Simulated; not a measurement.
# 72-atom supercell of rutile MgF2, part 2 of 3

unnamed code, PAW. The steps go on from the part before.

## (3) HSE06 single point

File in.yaml:

```yaml
crystal:
  lattice:
    - [9.277031, 0.000000, 0.000000]
    - [0.000000, 9.277031, 0.000000]
    - [0.000000, 0.000000, 9.187052]
  atoms:
    - { symbol: Mg, position: [0.000000, 0.000000, 0.000000] }
    - { symbol: Mg, position: [0.000000, 0.000000, 0.333333] }
    - { symbol: Mg, position: [0.000000, 0.000000, 0.666667] }
    - { symbol: Mg, position: [0.000000, 0.500000, 0.000000] }
    - { symbol: Mg, position: [0.000000, 0.500000, 0.333333] }
    - { symbol: Mg, position: [0.000000, 0.500000, 0.666667] }
    - { symbol: Mg, position: [0.500000, 0.000000, 0.000000] }
    - { symbol: Mg, position: [0.500000, 0.000000, 0.333333] }
    - { symbol: Mg, position: [0.500000, 0.000000, 0.666667] }
    - { symbol: Mg, position: [0.500000, 0.500000, 0.000000] }
    - { symbol: Mg, position: [0.500000, 0.500000, 0.333333] }
    - { symbol: Mg, position: [0.500000, 0.500000, 0.666667] }
    - { symbol: Mg, position: [0.250000, 0.250000, 0.166667] }
    - { symbol: Mg, position: [0.250000, 0.250000, 0.500000] }
    - { symbol: Mg, position: [0.250000, 0.250000, 0.833333] }
    - { symbol: Mg, position: [0.250000, 0.750000, 0.166667] }
    - { symbol: Mg, position: [0.250000, 0.750000, 0.500000] }
    - { symbol: Mg, position: [0.250000, 0.750000, 0.833333] }
    - { symbol: Mg, position: [0.750000, 0.250000, 0.166667] }
    - { symbol: Mg, position: [0.750000, 0.250000, 0.500000] }
    - { symbol: Mg, position: [0.750000, 0.250000, 0.833333] }
    - { symbol: Mg, position: [0.750000, 0.750000, 0.166667] }
    - { symbol: Mg, position: [0.750000, 0.750000, 0.500000] }
    - { symbol: Mg, position: [0.750000, 0.750000, 0.833333] }
    - { symbol: F, position: [0.151690, 0.151690, 0.000000] }
    - { symbol: F, position: [0.151690, 0.151690, 0.333333] }
    - { symbol: F, position: [0.151690, 0.151690, 0.666667] }
    - { symbol: F, position: [0.151690, 0.651690, 0.000000] }
    - { symbol: F, position: [0.151690, 0.651690, 0.333333] }
    - { symbol: F, position: [0.151690, 0.651690, 0.666667] }
    - { symbol: F, position: [0.651690, 0.151690, 0.000000] }
    - { symbol: F, position: [0.651690, 0.151690, 0.333333] }
    - { symbol: F, position: [0.651690, 0.151690, 0.666667] }
    - { symbol: F, position: [0.651690, 0.651690, 0.000000] }
    - { symbol: F, position: [0.651690, 0.651690, 0.333333] }
    - { symbol: F, position: [0.651690, 0.651690, 0.666667] }
    - { symbol: F, position: [0.348310, 0.348310, 0.000000] }
    - { symbol: F, position: [0.348310, 0.348310, 0.333333] }
    - { symbol: F, position: [0.348310, 0.348310, 0.666667] }
    - { symbol: F, position: [0.348310, 0.848310, 0.000000] }
    - { symbol: F, position: [0.348310, 0.848310, 0.333333] }
    - { symbol: F, position: [0.348310, 0.848310, 0.666667] }
    - { symbol: F, position: [0.848310, 0.348310, 0.000000] }
    - { symbol: F, position: [0.848310, 0.348310, 0.333333] }
    - { symbol: F, position: [0.848310, 0.348310, 0.666667] }
    - { symbol: F, position: [0.848310, 0.848310, 0.000000] }
    - { symbol: F, position: [0.848310, 0.848310, 0.333333] }
    - { symbol: F, position: [0.848310, 0.848310, 0.666667] }
    - { symbol: F, position: [0.098310, 0.401690, 0.166667] }
    - { symbol: F, position: [0.098310, 0.401690, 0.500000] }
    - { symbol: F, position: [0.098310, 0.401690, 0.833333] }
    - { symbol: F, position: [0.098310, 0.901690, 0.166667] }
    - { symbol: F, position: [0.098310, 0.901690, 0.500000] }
    - { symbol: F, position: [0.098310, 0.901690, 0.833333] }
    - { symbol: F, position: [0.598310, 0.401690, 0.166667] }
    - { symbol: F, position: [0.598310, 0.401690, 0.500000] }
    - { symbol: F, position: [0.598310, 0.401690, 0.833333] }
    - { symbol: F, position: [0.598310, 0.901690, 0.166667] }
    - { symbol: F, position: [0.598310, 0.901690, 0.500000] }
    - { symbol: F, position: [0.598310, 0.901690, 0.833333] }
    - { symbol: F, position: [0.401690, 0.098310, 0.166667] }
    - { symbol: F, position: [0.401690, 0.098310, 0.500000] }
    - { symbol: F, position: [0.401690, 0.098310, 0.833333] }
    - { symbol: F, position: [0.401690, 0.598310, 0.166667] }
    - { symbol: F, position: [0.401690, 0.598310, 0.500000] }
    - { symbol: F, position: [0.401690, 0.598310, 0.833333] }
    - { symbol: F, position: [0.901690, 0.098310, 0.166667] }
    - { symbol: F, position: [0.901690, 0.098310, 0.500000] }
    - { symbol: F, position: [0.901690, 0.098310, 0.833333] }
    - { symbol: F, position: [0.901690, 0.598310, 0.166667] }
    - { symbol: F, position: [0.901690, 0.598310, 0.500000] }
    - { symbol: F, position: [0.901690, 0.598310, 0.833333] }
kpoints:
  mp_grid: { grid: [1, 1, 1] }
hamiltonian:
  xc: hse06
scf:
  occupations: { method: fermi_dirac, width: 0.01 }
output:
  forces: true
  eigenvalues: true
  populations: true
  eigenstates: { kpoints: [[0, 0, 0]], e_range: [-6.0, 6.0], localisation: true }
```

Log:

```text
Pseudopotentials: kind: paw
Functional definition: HSE06
  parameter a = 0.25
  parameter omega = 0.11/bohr
  exchange = pbe_x - a*pbe_x_sr(omega) + a*exact_x_sr(omega)
  correlation = pbe_c
Crystal: 72 atoms, lattice volume = 790.668 Å³
Basis set: ecut = 420 eV, 15451 PW (Γ), exchange–correlation on 128×128×128 points (8 copies of the dense FFT grid, shifted against one another)
Bands: 360, of which v1, the nominal top of the filled ones, is band 288 counted from 1 (287 counted from 0)
Symmetry: 192 space group operations
Space group: P42/mnm (ITA 136), of the structure as read, at distance tolerance 9.2e-5 Å
k-points: 1
Non-local potential: Mg, projectors of the file, l = 0: 3, l = 1: 2, l = 2: 1
Non-local potential: F, projectors of the file, l = 0: 2, l = 1: 2, l = 2: 1
PAW form: soft (Blöchl's): semilocal exchange-correlation on the pseudo side does not see the compensation charge
PAW frozen core: Mg, regenerated for the run's functional, and the local potential with it (the file was generated under x = pbe(κ = 0.804, μ = 0.2195149727645171), c = pbe(β = 0.06672455060314922))
PAW frozen core: F, regenerated for the run's functional, and the local potential with it (the file was generated under x = pbe(κ = 0.804, μ = 0.2195149727645171), c = pbe(β = 0.06672455060314922))
PAW one-centre angular grid: Mg, 110 points (default); XC on 96 Gauss nodes
PAW one-centre angular grid: F, 110 points (default); XC on 64 Gauss nodes
Initial density: superposition of atomic densities (neutral atoms: chi_scale 0, normalization atom), corrected by the library's trained network
Initial wavefunctions: pseudopotential atomic-orbital guess
Functional: x = pbe(κ = 0.804, μ = 0.2195149727645171), c = pbe(β = 0.06672455060314922), warm-up for x = pbe(κ = 0.804, μ = 0.2195149727645171) + 0.25 (exact − pbe) at short range (hse, ω = 0.20786987370883472 Å⁻¹), c = pbe(β = 0.06672455060314922); HSE06 as pw.x's `hse` composes it (authors' and Libxc's form: `xc: wpbeh`)
SCF iter   1: F=—  HF=-85092.954209 eV  |F-HF|=—  |Δ(HF+E_count)|=         —  Δρ=7.06e-4  dr2=2.29e-3  ethr=1.77e-3  ⟨swp⟩=6.0  Hψ=2416  notcnv=0
preconditioner: auto → none  [insulator: Δε(μ)=7.061 eV  Ē_g=19.661 eV  σ=0.010 eV  W_gap=1.00  n_scr=250 (ndim 8)  ℏωp=25.9 eV  f_vac=0.093  D(μ)=0.00/eV (n_scr^D=0)]
SCF iter   2: F=-85092.960950 eV  HF=-85092.959224 eV  |F-HF|=1.73e-3  |Δ(HF+E_count)|=   5.01e-3  Δρ=3.44e-4  dr2=4.82e-4  ethr=3.97e-7  ⟨swp⟩=10.0  Hψ=1212  notcnv=0  defer=23
SCF 1 stopped early in 2 iterations: F = -85092.960950 eV  dr2 = 4.82e-4
Initial density: handed on by an earlier stage of this run
Initial wavefunctions: those handed on with the density
Functional: x = pbe(κ = 0.804, μ = 0.2195149727645171) + 0.25 (exact − pbe) at short range (hse, ω = 0.20786987370883472 Å⁻¹), c = pbe(β = 0.06672455060314922); HSE06 as pw.x's `hse` composes it (authors' and Libxc's form: `xc: wpbeh`)
Exchange kernel: α = 0.2500, screened, ω = 0.2079 Å⁻¹, Wigner–Seitz truncation, v(0) = 865.0955 eV·Å³, q-mesh 1×1×1, nearest image of the exchange supercell L = 9.19 Å, pair-density grid 48×48×48, without the augmentation charges, whose exchange is taken in its separable form (sized by the pseudopotential files, 64×64×64 at the most), smooth part of the exact exchange by density-matrix convolution [...]
Frozen-core exchange: fock
SCF iter   1: F=—  HF=-85095.531104 eV  |F-HF|=—  |Δ(HF+E_count)|=         —  Δρ=8.25e-3  dr2=4.56e-1  ethr=8.37e-7  ⟨swp⟩=9.0  Hψ=1682  notcnv=0
preconditioner: auto → none  [insulator: Δε(μ)=9.434 eV  Ē_g=22.599 eV  σ=0.010 eV  W_gap=1.00  n_scr=250 (ndim 8)  ℏωp=25.9 eV  f_vac=0.095  D(μ)=0.00/eV (n_scr^D=0)]
SCF iter   2: F=—  HF=-85095.393821 eV  |F-HF|=—  |Δ(HF+E_count)|=   1.37e-1  Δρ=4.82e-3  dr2=5.49e-2  ethr=8.37e-7  ⟨swp⟩=6.0  Hψ=1318  notcnv=0
SCF iter   3: F=—  HF=-85095.496846 eV  |F-HF|=—  |Δ(HF+E_count)|=   1.03e-1  Δρ=1.99e-3  dr2=2.10e-2  ethr=8.37e-7  ⟨swp⟩=8.0  Hψ=1267  notcnv=0
SCF iter   4: F=—  HF=-85095.490427 eV  |F-HF|=—  |Δ(HF+E_count)|=   6.42e-3  Δρ=4.77e-4  dr2=1.78e-3  ethr=8.37e-7  ⟨swp⟩=4.0  Hψ=1015  notcnv=0
iter 5 solved again at ethr=8.28e-10 eV; its pass at ethr=2.12e-7 eV (dr2=4.77e-6 eV) is discarded
SCF iter   5: F=—  HF=-85095.490144 eV  |F-HF|=—  |Δ(HF+E_count)|=   2.83e-4  Δρ=3.98e-5  dr2=1.98e-4  ethr=8.28e-10  ⟨swp⟩=4.0  Hψ=1882  notcnv=0
eigensolver tolerance schedule: the retry pair's looser diagonalisation over-reported the residual by 0.11 of it (diagonalisation noise at 0.11 of the residual, at the tolerance the schedule requests for it); recorded, not acted on — ethr = c·dr2/N_el stays at c = 1.0e-1
SCF iter   6: F=—  HF=-85095.491622 eV  |F-HF|=—  |Δ(HF+E_count)|=   1.48e-3  Δρ=2.48e-4  dr2=3.15e-4  ethr=7.44e-10  ⟨swp⟩=9.0  Hψ=1466  notcnv=0  defer=1
SCF iter   7: F=-85095.491513 eV  HF=-85095.491513 eV  |F-HF|=2.09e-8  |Δ(HF+E_count)|=   1.09e-4  Δρ=4.10e-6  dr2=4.97e-6  ethr=7.44e-10  ⟨swp⟩=4.0  Hψ=1107  notcnv=0
SCF 2 stopped early in 7 iterations: F = -85095.491513 eV  dr2 = 4.97e-6
  Residual-converged pass: ⟨swp⟩=3.0  Hψ=869  notcnv=0  max |occ|·‖R‖ = 6.1e-6 eV (tolerance 6.7e-6 eV)  dr2=4.97e-6  dr2_onsite=4.44e-8  max |Δocc| = 0.0e0
[... from here the SCF cycle lines were not kept, up to the last twenty ...]
hybrid outer 1: dexx = +1.295e-1 eV, tail = 7.70e-4 eV
SCF iter   1: F=—  HF=-85095.493350 eV  |F-HF|=—  |Δ(HF+E_count)|=         —  Δρ=5.92e-5  dr2=1.54e-5  ethr=6.69e-7  ⟨swp⟩=13.0  Hψ=859  notcnv=0
preconditioner: auto → none  [insulator: Δε(μ)=9.383 eV  Ē_g=22.534 eV  σ=0.010 eV  W_gap=1.00  n_scr=250 (ndim 8)  ℏωp=25.9 eV  f_vac=0.113  D(μ)=0.00/eV (n_scr^D=0)]
SCF iter   2: F=—  HF=-85095.493349 eV  |F-HF|=—  |Δ(HF+E_count)|=   1.29e-6  Δρ=3.10e-5  dr2=3.33e-6  ethr=2.55e-9  ⟨swp⟩=4.0  Hψ=1004  notcnv=0
SCF iter   3: F=—  HF=-85095.493351 eV  |F-HF|=—  |Δ(HF+E_count)|=   1.93e-6  Δρ=2.49e-5  dr2=3.11e-6  ethr=4.53e-10  ⟨swp⟩=4.0  Hψ=949  notcnv=0
SCF iter   4: F=—  HF=-85095.493350 eV  |F-HF|=—  |Δ(HF+E_count)|=   7.15e-7  Δρ=1.24e-5  dr2=1.05e-6  ethr=4.17e-10  ⟨swp⟩=3.0  Hψ=651  notcnv=0
SCF iter   5: F=—  HF=-85095.493353 eV  |F-HF|=—  |Δ(HF+E_count)|=   3.06e-6  Δρ=4.77e-6  dr2=1.13e-7  ethr=1.08e-10  ⟨swp⟩=9.0  Hψ=1241  notcnv=0
SCF iter   6: F=-85095.493353 eV  HF=-85095.493353 eV  |F-HF|=6.29e-9  |Δ(HF+E_count)|=   6.39e-8  Δρ=1.29e-6  dr2=1.03e-8  ethr=1.52e-11  ⟨swp⟩=3.0  Hψ=900  notcnv=0
SCF 3 converged in 6 iterations: F = -85095.493353 eV  dr2 = 1.03e-8
  Residual-converged pass: ⟨swp⟩=3.0  Hψ=610  notcnv=0  max |occ|·‖R‖ = 2.6e-6 eV (tolerance 2.7e-6 eV)  dr2=1.03e-8  dr2_onsite=4.66e-9  max |Δocc| = 0.0e0
hybrid outer 2: dexx = +4.023e-6 eV, tail = 2.77e-7 eV, Δε = 2.40e-3 eV (about 7.99e-5 eV left of the loop's levels), ΔF = 2.51e-4 eV/Å (tail 1.15e-4)
NSCF: frozen V_eff on 1 k-points
hybrid SCF converged: 2 outer / 13 inner (+2 warm-up), last move |dexx| = 4.02e-6 eV, tail = 2.77e-7 eV
Stability not checked: this state was not tested for a lower state beside it, because the functional holds exact exchange (a hybrid, or Hartree-Fock), whose exchange loop this test does not read (fock_operator; see scf.lower_state_search)
Free energy (F): -85095.493354 eV
Harris-Foulkes:  -85095.493354 eV  (|F-HF|=6.29e-9)
Internal energy: -85095.493354 eV  (E = F + TS)
E sigma→0 (E₀):  -85095.493354 eV
Fermi energy:    5.260326 eV
--- Per-component energies (eV) ---
  E_band       = -11516.853496
  E_kinetic    = 11935.674618
  E_local      = -63973.733047  (includes V_loc(G=0)·N_el)
  E_nonlocal   = 5726.327365
  E_hartree    = 23120.962344
  E_xc         = -3667.015406
  E_vxc        = -4664.867190  (∫ρ·V_xc dr)
  E_exx        = -2531.071861  (= α·E_x^exact, valence–valence)
  E_paw        = -15039.535050  (= ΣΔE_a)
  E_vpaw       = -1720.159441  (= ΣTr[D̂ρ^β])
  E_aug_tail   = 0.100131  (compensation charges beyond the density's cutoff)
  E_ewald      = -40664.915800
  E_core_change = -2.286645  (= ΣΔE_core)
  E_smearing   = -0.000000  (= −TS)
  E_closure    = -0.000005  (closes the sum)
  Σ components = -85095.493354   (vs F -85095.493354, Δ=1.46e-11)
--- Forces (eV/Å), atoms counted from 1 ---
  atom   1  Mg     0.00000000    -0.00000000     0.00000000
  atom   2  Mg    -0.00000000     0.00000000     0.00000000
  atom   3  Mg     0.00000000    -0.00000000    -0.00000000
  atom   4  Mg     0.00000000     0.00000000     0.00000000
  atom   5  Mg    -0.00000000     0.00000000    -0.00000000
  atom   6  Mg     0.00000000    -0.00000000    -0.00000000
  atom   7  Mg     0.00000000    -0.00000000     0.00000000
  atom   8  Mg    -0.00000000    -0.00000000     0.00000000
  atom   9  Mg     0.00000000    -0.00000000     0.00000000
  atom  10  Mg     0.00000000    -0.00000000     0.00000000
  atom  11  Mg     0.00000000    -0.00000000    -0.00000000
  atom  12  Mg     0.00000000    -0.00000000    -0.00000000
  atom  13  Mg    -0.00000000    -0.00000000    -0.00000000
  atom  14  Mg    -0.00000000    -0.00000000    -0.00000000
  atom  15  Mg    -0.00000000    -0.00000000    -0.00000000
  atom  16  Mg     0.00000000    -0.00000000     0.00000000
  atom  17  Mg    -0.00000000    -0.00000000    -0.00000000
  atom  18  Mg     0.00000000    -0.00000000    -0.00000000
  atom  19  Mg     0.00000000    -0.00000000     0.00000000
  atom  20  Mg     0.00000000    -0.00000000     0.00000000
  atom  21  Mg     0.00000000     0.00000000     0.00000000
  atom  22  Mg     0.00000000     0.00000000    -0.00000000
  atom  23  Mg     0.00000000    -0.00000000     0.00000000
  atom  24  Mg     0.00000000     0.00000000     0.00000000
  atom  25  F      0.00951166     0.00951166     0.00000000
  atom  26  F      0.00951166     0.00951166    -0.00000000
  atom  27  F      0.00951166     0.00951166     0.00000000
  atom  28  F      0.00951166     0.00951166     0.00000000
  atom  29  F      0.00951166     0.00951166     0.00000000
  atom  30  F      0.00951166     0.00951166     0.00000000
  atom  31  F      0.00951166     0.00951166    -0.00000000
  atom  32  F      0.00951166     0.00951166     0.00000000
  atom  33  F      0.00951166     0.00951166     0.00000000
  atom  34  F      0.00951166     0.00951166    -0.00000000
  atom  35  F      0.00951166     0.00951166    -0.00000000
  atom  36  F      0.00951166     0.00951166     0.00000000
  atom  37  F     -0.00951166    -0.00951166    -0.00000000
  atom  38  F     -0.00951166    -0.00951166    -0.00000000
  atom  39  F     -0.00951166    -0.00951166     0.00000000
  atom  40  F     -0.00951166    -0.00951166    -0.00000000
  atom  41  F     -0.00951166    -0.00951166     0.00000000
  atom  42  F     -0.00951166    -0.00951166    -0.00000000
  atom  43  F     -0.00951166    -0.00951166     0.00000000
  atom  44  F     -0.00951166    -0.00951166     0.00000000
  atom  45  F     -0.00951166    -0.00951166    -0.00000000
  atom  46  F     -0.00951166    -0.00951166     0.00000000
  atom  47  F     -0.00951166    -0.00951166    -0.00000000
  atom  48  F     -0.00951166    -0.00951166     0.00000000
  atom  49  F     -0.00951166     0.00951166     0.00000000
  atom  50  F     -0.00951166     0.00951166    -0.00000000
  atom  51  F     -0.00951166     0.00951166     0.00000000
  atom  52  F     -0.00951166     0.00951166     0.00000000
  atom  53  F     -0.00951166     0.00951166     0.00000000
  atom  54  F     -0.00951166     0.00951166     0.00000000
  atom  55  F     -0.00951166     0.00951166     0.00000000
  atom  56  F     -0.00951166     0.00951166    -0.00000000
  atom  57  F     -0.00951166     0.00951166    -0.00000000
  atom  58  F     -0.00951166     0.00951166    -0.00000000
  atom  59  F     -0.00951166     0.00951166     0.00000000
  atom  60  F     -0.00951166     0.00951166    -0.00000000
  atom  61  F      0.00951166    -0.00951166     0.00000000
  atom  62  F      0.00951166    -0.00951166     0.00000000
  atom  63  F      0.00951166    -0.00951166     0.00000000
  atom  64  F      0.00951166    -0.00951166     0.00000000
  atom  65  F      0.00951166    -0.00951166     0.00000000
  atom  66  F      0.00951166    -0.00951166    -0.00000000
  atom  67  F      0.00951166    -0.00951166    -0.00000000
  atom  68  F      0.00951166    -0.00951166     0.00000000
  atom  69  F      0.00951166    -0.00951166    -0.00000000
  atom  70  F      0.00951166    -0.00951166     0.00000000
  atom  71  F      0.00951166    -0.00951166     0.00000000
  atom  72  F      0.00951166    -0.00951166     0.00000000
  max |Σ_I F_I| component: 1.09e-16 eV/Å
--- Band table (eV) ---
  k-point 0: bands = [... 276 lower levels ..., "0.0204", "0.0386", "0.0386", "0.0386", "0.0386", "0.1943", "0.1943", "0.1943", "0.1943", "0.2809", "0.2809", "0.5694", "9.9512", "12.4037", "12.4037", "12.4037", "12.4037", "12.6293", "12.6293", "14.1950", "14.1950", "14.2345", "14.2345", "14.3626", ... 60 higher levels ...]
--- Löwdin populations: 72 sites ---
  site symbol       q [e]
     0     Mg      8.3195
     1     Mg      8.3195
     2     Mg      8.3195
     3     Mg      8.3195
     4     Mg      8.3195
     5     Mg      8.3195
     6     Mg      8.3195
     7     Mg      8.3195
     8     Mg      8.3195
     9     Mg      8.3195
    10     Mg      8.3195
    11     Mg      8.3195
    12     Mg      8.3195
    13     Mg      8.3195
    14     Mg      8.3195
    15     Mg      8.3195
    16     Mg      8.3195
    17     Mg      8.3195
    18     Mg      8.3195
    19     Mg      8.3195
    20     Mg      8.3195
    21     Mg      8.3195
    22     Mg      8.3195
    23     Mg      8.3195
    24      F      7.7956
    25      F      7.7956
    26      F      7.7956
    27      F      7.7956
    28      F      7.7956
    29      F      7.7956
    30      F      7.7956
    31      F      7.7956
    32      F      7.7956
    33      F      7.7956
    34      F      7.7956
    35      F      7.7956
    36      F      7.7956
    37      F      7.7956
    38      F      7.7956
    39      F      7.7956
    40      F      7.7956
    41      F      7.7956
    42      F      7.7956
    43      F      7.7956
    44      F      7.7956
    45      F      7.7956
    46      F      7.7956
    47      F      7.7956
    48      F      7.7956
    49      F      7.7956
    50      F      7.7956
    51      F      7.7956
    52      F      7.7956
    53      F      7.7956
    54      F      7.7956
    55      F      7.7956
    56      F      7.7956
    57      F      7.7956
    58      F      7.7956
    59      F      7.7956
    60      F      7.7956
    61      F      7.7956
    62      F      7.7956
    63      F      7.7956
    64      F      7.7956
    65      F      7.7956
    66      F      7.7956
    67      F      7.7956
    68      F      7.7956
    69      F      7.7956
    70      F      7.7956
    71      F      7.7956
  spilling = 0.003725 (of n_electrons = 576.000000)
```

It took 18 s on 1 × data-centre GPU with 8 threads, shared host; peak host memory 3.4 GiB.

Spacing of the frontier levels at the Γ point alone: 9.38 eV (0.569 to 9.951 eV).

The states next to the gap (eigenstates.tsv), from the top filled level:

```
level (eV)  spin  filling  atoms sharing it  main element  its share  largest atom
     -0.38  both     2.00              37.8             F       0.99             –
     -0.38  both     2.00              39.4             F       0.99             –
     -0.38  both     2.00              45.6             F       0.99             –
     -0.38  both     2.00              47.7             F       0.99             –
     -0.29  both     2.00              48.4             F       0.98             –
     -0.29  both     2.00              48.4             F       0.98             –
      0.00  both     2.00              48.5             F       1.00             –
      9.38  both     0.00              71.2             F       0.72             –
```

(Part 2 of 3 ends here.)
